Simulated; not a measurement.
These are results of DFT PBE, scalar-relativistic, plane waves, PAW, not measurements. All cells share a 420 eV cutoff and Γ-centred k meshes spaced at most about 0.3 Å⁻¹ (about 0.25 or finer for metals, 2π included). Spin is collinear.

Temperature and zero-point effects are left out.

Compare these two cells of AgRuC6N6, each relaxed at this level.

1. (parallel moments up to 0.5 μB)

```xyz
14
Lattice="0.0000 5.3264 5.3264 5.3264 0.0000 5.3264 5.3264 5.3264 0.0000" Properties=species:S:1:pos:R:3 pbc="T T T"
Ag    0.0000    0.0000    0.0000
Ru    5.3264    5.3264    5.3264
C     2.1589    5.3264    5.3264
C     5.3264    2.1589    5.3264
C     5.3264    5.3264    2.1589
C     8.4938    5.3264    5.3264
C     5.3264    8.4938    5.3264
C     5.3264    5.3264    8.4938
N     3.3227    5.3264    5.3264
N     5.3264    3.3227    5.3264
N     5.3264    5.3264    3.3227
N     7.3300    5.3264    5.3264
N     5.3264    7.3300    5.3264
N     5.3264    5.3264    7.3300
```

2. (parallel moments up to 0.9 μB)

```xyz
14
Lattice="0.0000 5.3567 5.3567 5.3567 0.0000 5.3567 5.3567 5.3567 0.0000" Properties=species:S:1:pos:R:3 pbc="T T T"
Ag    5.3567    5.3567    5.3567
Ru    0.0000    0.0000    0.0000
C     2.0302    5.3567    5.3567
C     5.3567    2.0302    5.3567
C     5.3567    5.3567    2.0302
C     8.6833    5.3567    5.3567
C     5.3567    8.6833    5.3567
C     5.3567    5.3567    8.6833
N     3.1978    5.3567    5.3567
N     5.3567    3.1978    5.3567
N     5.3567    5.3567    3.1978
N     7.5156    5.3567    5.3567
N     5.3567    7.5156    5.3567
N     5.3567    5.3567    7.5156
```

Task: Which placement of the atoms is lower in energy, and by how much?

Result: Cell 2 is lower, by 46 meV/atom. The two share one framework of sites and differ in which element sits where. Cell 1 has space group Fm-3m (No. 225), 21.6 Å³/atom and no gap on its mesh; cell 2 has space group Fm-3m (No. 225), 22.0 Å³/atom and no gap. The shortest distance is 1.16 Å (C–N) in cell 1 and 1.17 Å (C–N) in cell 2. Even the lower one lies +0.70 eV/atom against the reference forms of the elements (uncorrected), so neither is stable at this level. In cell 1, Ag is surrounded by 6 C at 2.16 Å; around Ru lie 6 N at 2.00 Å; C has 1 N at 1.16 Å and 1 Ag at 2.16 Å; around N lie 1 C at 1.16 Å and 1 Ru at 2.00 Å. In cell 2, around Ag lie 6 N at 2.16 Å; Ru is surrounded by 6 C at 2.03 Å; around C lie 1 N at 1.17 Å and 1 Ru at 2.03 Å; N is surrounded by 1 C at 1.17 Å and 1 Ag at 2.16 Å. Both come from invented guesses.

Another magnetic order may lie lower. Cells relaxed within their symmetry can be saddle points.
